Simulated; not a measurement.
## Structures of Li2In: which is lowest?

Plane-wave DFT with scalar-relativistic PAW potentials, cutoff 420 eV, Γ-centred meshes chosen by cell and gap, Gaussian smearing with energies taken to zero width. Every cell was relaxed (cell and atoms) in a run of its own, within the symmetry of its start. Functional: PBE.

Relaxed structures (starts from databases or built by putting these elements on another compound's sites):
A. P6/mmm, 3 atoms in the computed cell, a = 4.693 Å, c = 2.937 Å; sites (symmetry × multiplicity) Li -6m2 × 2, In 6/mmm × 1; start: built
B. Fm-3m, 3 atoms in the computed cell, a = 6.635 Å; sites (symmetry × multiplicity) Li -43m × 8, In m-3m × 4; start: built
C. R-3m, 3 atoms in the computed cell, a = 3.209 Å, c = 21.928 Å; sites (symmetry × multiplicity) Li 3m × 6, In -3m × 3; start: built

Task: Rank them by energy. Could pressure change the order?

Result:
| structure | group | E − E(lowest) (meV/atom) | V (Å³/atom) | gap on mesh (eV) |
| --- | --- | --- | --- | --- |
| A | P6/mmm | 0.0 | 18.67 | 0.00 |
| C | R-3m | 157 | 21.73 | 0.00 |
| B | Fm-3m | 314 | 24.35 | 0.00 |

A is lowest, 157 meV/atom under C. The lowest is also the densest of these, so pressure wouldn't bring one of the others in at first order. Other structures may lie lower than all of these, and vibrations aren't counted.

Cost: 3 timed runs behind this (PBE cell relaxation; inputs of 3 atoms) took 27 s to 6.5 min of wall time each, on one thread of AMD EPYC 7R43 (Zen 3). Launch command: `dft run input.yaml --threads 1 --pin off --max-ram 2560MiB --backend cpu --events-out ev --progress --plain --runs-dir out`. The hosts were shared, and the program was a development build.
